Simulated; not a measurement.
All numbers below come from DFT PBE, scalar-relativistic, plane waves, PAW. Cutoff 420 eV, Γ-centred meshes of about 0.25 Å⁻¹ or finer for metals and 0.3 Å⁻¹ for insulators (2π included), Gaussian smearing. No spin polarisation.

Relaxed forms of GeSb₂Te₄:

Cell 1.

```
Ge Sb Te
1.0
    -3.06648    3.06648    6.06962
     3.06648   -3.06648    6.06962
     3.06648    3.06648   -6.06962
Ge Sb Te
1 2 4
Cartesian
  0.0000 0.0000 0.0000
  3.0665 0.0000 3.0348
  0.0000 3.0665 3.0348
  0.0000 0.0000 9.1242
  0.0000 0.0000 3.0151
  3.0665 0.0000 0.0000
  0.0000 3.0665 0.0000
```

Cell 2.

```
Ge Sb Te
1.0
     2.15413    1.24369   14.09883
    -2.15413    1.24369   14.09883
     0.00000   -2.48737   14.09883
Ge Sb Te
1 2 4
Direct
  0.00000 0.00000 0.00000
  0.42139 0.42139 0.42139
  0.57861 0.57861 0.57861
  0.12840 0.12840 0.12840
  0.29317 0.29317 0.29317
  0.70683 0.70683 0.70683
  0.87160 0.87160 0.87160
```

Question: How do gap and energy differ between these forms?

Answer: Gaps on the mesh: 0.49 eV for cell 2, none for cell 1. Lowest in energy is cell 2; cell 1 lies 134 meV/atom higher. The lowest form also has the widest gap. Counting all near atoms (for each partner element, those within 1.25 times its shortest distance or 1.15 times the sum of covalent radii, where it is the nearest in units of that sum or under 1.3; a slash parts the counts of unlike sites): cell 1 (I4/mmm, 32.6 Å³/atom) has Ge 6, Sb 6, Te 4/5; cell 2 (R-3m, 32.4 Å³/atom) has Ge 6, Sb 6, Te 3/6.

Gaps are read on each cell's k mesh and can be smaller between its points; Kohn–Sham gaps at this level usually fall short of measured ones, and a small gap can close altogether. No dispersion correction is applied, so the spacing and binding between layers, chains or molecules are poorly described (R-3m), and this can change margins and order among such cells. These runs have no spin–orbit coupling, which can matter for Sb and Te. Cells relaxed within their symmetry can be saddle points. Some candidate types were left out of the draw beforehand, so a known form may be missing.

Of two of the runs behind this (PBE cell relaxation; inputs of 7 atoms), the shorter took 3.5 min of wall time and the longer 11 min, on one thread of Intel Xeon at 2.7 GHz. Launch command: `dft run input.yaml --threads 1 --pin off --max-ram 2560MiB --backend cpu --events-out ev --progress --plain --runs-dir out`. The hosts were shared with other jobs. The program was a development build.
